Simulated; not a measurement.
Structure: B4SbP3 as one 8-atom ordering (R3m) on the zincblende lattice, at its r2SCAN minimum. It is trigonal, R3m (No. 160); conventional cell a = 3.340 Å, c = 32.826 Å, 13.21 Å³ an atom. Around P lie 4 B at 1.92–2.03 Å; around P lie 4 B at 1.96–2.03 Å; around P lie 4 B at 1.97–2.02 Å; around Sb lie 4 B at 2.13–2.29 Å; around B lie 4 P at 1.96–2.03 Å; around B lie 4 P at 1.97–2.03 Å; around B lie 3 P at 2.02 Å and 1 Sb at 2.29 Å; around B lie 1 P at 1.92 Å and 3 Sb at 2.13 Å.

```xyz
8
Lattice="1.6698 0.9640 10.9420 -1.6698 0.9640 10.9420 0.0000 -1.9281 10.9420" Properties=species:S:1:pos:R:3 pbc="T T T"
P     0.0000    0.0000    0.1152
P     0.0000    0.0000   24.6011
P     0.0000    0.0000   16.2634
Sb    0.0000    0.0000    8.2265
B     0.0000    0.0000   22.6367
B     0.0000    0.0000   14.2946
B     0.0000    0.0000    5.9368
B     0.0000    0.0000   31.0228
```

The questions ask for values computed with a PAW code on this geometry. The calculation is non-magnetic, and the structure need not be a phase that has been made.

Given (8×8×8 mesh): r2SCAN gives an indirect gap of 0.29 eV, from Γ to k = (0.234, 0.234, -0.182); the least direct gap is 1.91 eV at Γ.

(1) How does the gap change from r2SCAN to PBE+SOC (8×8×8)?

(2) What does HSE06 give for the gap (6×6×6 mesh)?

(3) Estimate the gap with PBE0 on 6×6×6.

(4) What do these levels agree on?

Results:

(1) The PBE+SOC gap is indirect, 0.11 eV (Γ to k = (0.234, 0.234, -0.182)), below the direct gap of 1.64 eV at Γ. The gap differs by -0.18 eV from r2SCAN's.

(2) HSE06 gives an indirect gap of 0.74 eV, from Γ to k = (0.234, 0.234, -0.182); the least direct gap is 2.45 eV at Γ. The gap differs by +0.45 eV from r2SCAN's.

(3) With PBE0 the valence top lies at Γ and the conduction bottom at k = (0.234, 0.234, -0.182), 1.41 eV higher; the smallest vertical gap, at Γ, is 3.13 eV. The gap differs by +1.12 eV from r2SCAN's.

(4) Among these functionals the gap stays indirect.

Only the levels marked +SOC include spin-orbit coupling.

Where an edge lies off the special points, it is a point of the mesh or the k point where a search put PBE's edge or least direct gap, reused for the other functionals, whose own edges may lie a little apart.

Gaps or overlaps of about a tenth of an eV are at the limit of these meshes: between the points read a gap can be smaller or closed.

Coordinates of k points refer to the reciprocal vectors of the primitive cell of the runs.

Small gaps with spin-orbit coupling can be splittings of inverted bands, not the fundamental gap; semilocal functionals often invert bands that the real crystal keeps in order.

PBE's own run along the path (0.22 eV) came before the search for the edges and missed one, so it isn't listed.

Run times: 7 timed runs behind this (inputs of 8 atoms) took 6.9 s to 4.2 min of wall time each (median 41 s), on 4 threads of Arm Neoverse V2. For example: PBE band structure, 6.9 s; r2SCAN single point, 14 s; PBE relaxation, 41 s; r2SCAN relaxation, 43 s; PBE0 single point, 3.9 min; HSE06 single point, 4.2 min. Launch command: `dft run input.yaml --threads 4 --pin off --max-ram 6451MiB --backend cpu --events-out ev --progress --plain --runs-dir out`. Each time covers all that its run computed. The hosts were shared, so the times are rough. The program was a development build.
